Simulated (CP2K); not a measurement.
BPt, 2 atoms in the cell. Symmetry: I4/mmm, No. 139, tetragonal system. The conventional cell has a = 3.223 Å, b = 3.223 Å, c = 4.503 Å, α = 90.00°, β = 90.00°, γ = 90.00°. Around B (site symmetry 4/mmm) lie 6 Pt at 2.25 to 2.28 Å. Around Pt (site symmetry 4/mmm) lie 6 B at 2.25 to 2.28 Å. The cell was built by a generator and needn't be a form met in nature.

| Item | Value |
| --- | --- |
| Program | CP2K 2026.2 |
| Task | single point |
| Functional | BLYP |
| Dispersion | D3 |
| Potentials or basis | GTH_POTENTIALS B GTH-BLYP-q3, Pt GTH-PBE-q18; TZVP-MOLOPT-PBE-GTH basis |
| Density cutoff | 6123 eV |
| k mesh | 12 × 12 × 12 |
| Occupations | fermi-dirac, width 0.05 eV |
| Spin | no spin polarisation |
| SCF solver | diagonalisation with k points |
| Quickstep method | GPW |
| EPS_DEFAULT | 1.0E-10 |
| EPS_SCF | 1.0E-6 |
| MAX_SCF | 100 |
| SCF_GUESS | ATOMIC |
| k points reduced by the point group | yes |
| Mesh centred on Gamma | yes |
| CHOLESKY | OFF |
| EPS_EIGVAL | 1.0E-7 |
| MIXING METHOD | BROYDEN_MIXING |
| MIXING ALPHA | 0.4 |
| NBUFFER | 8 |
| NGRIDS | 4 |
| Basis sets | B TZVP-MOLOPT-PBE-GTH-q3, Pt TZVP-MOLOPT-PBE-GTH-q18 |
| Potentials | B GTH-BLYP-q3 of GTH_POTENTIALS, Pt GTH-PBE-q18 of GTH_POTENTIALS |
| ADDED_MOS | [13] |
| REL_CUTOFF (Ry) | 60 Ry |
| MIXING BETA (1/bohr) | 1.5 1/bohr |
| CUTOFF of the grids | 450 Ry |
| Cutoff radius of the dispersion sum (A) | 20 |

Potentials or basis: GTH_POTENTIALS B GTH-BLYP-q3, Pt GTH-PBE-q18; TZVP-MOLOPT-PBE-GTH basis.

The run is started by

```sh
$ OMP_NUM_THREADS=1 cp2k.psmp -i bpt_scf.inp -o bpt_scf.out
```

Hardware: 1 thread of Arm Neoverse V2, with other jobs on the host.

Estimate the wall time of this run.

Run time: 2.1 min on 1 thread of Arm Neoverse V2, with other jobs on the host, peak memory 0.33 GiB. Counts: scf iterations 15, k points 163, basis 52, bands 24, force evaluations 1.
